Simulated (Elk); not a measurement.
## Structural energies of virtual metals along a row

Elk 11.2.3 (with local patches), all-electron APW+lo under PBE, scalar-relativistic bands without spin–orbit coupling, R·Kmax = 7.5, k spacing 0.17 Å⁻¹, smearing 0.05 to 0.08 eV. Each row is a metal of one kind of atom with the nuclear charge Z (fractional values are virtual atoms), in bcc, fcc and hcp (c/a = 1.62) at the volume given, which was set and not relaxed, so trends mix Z with V. N(EF) comes from the interpolated density of states. Spin is left out. Energies are extrapolated to zero smearing and carry up to 10 meV/atom of mesh noise.

| Z | V (Å³/atom) | fcc − bcc (meV/atom) | hcp − bcc (meV/atom) | N(EF) bcc (states/eV) | sphere radius (bohr) |
| --- | --- | --- | --- | --- | --- |
| 37.40 | 76.75 | 4 | 2 | 1.04 | 2.60 |
| 37.84 | 57.18 | -8 | -9 | 1.00 | 2.60 |
| 48.21 | 24.03 | -47 | -26 | 0.39 | 2.60 |
| 49.46 | 24.41 | -11 | 3 | 0.50 | 2.60 |

Timing: 12 timed runs behind this took 12 to 51 s of wall time each (median 17 s), on one thread of various Arm Neoverse and Intel Xeon processors. Launch command: `OMP_NUM_THREADS=1 elk`. The hosts were shared with other jobs, which can slow a run.
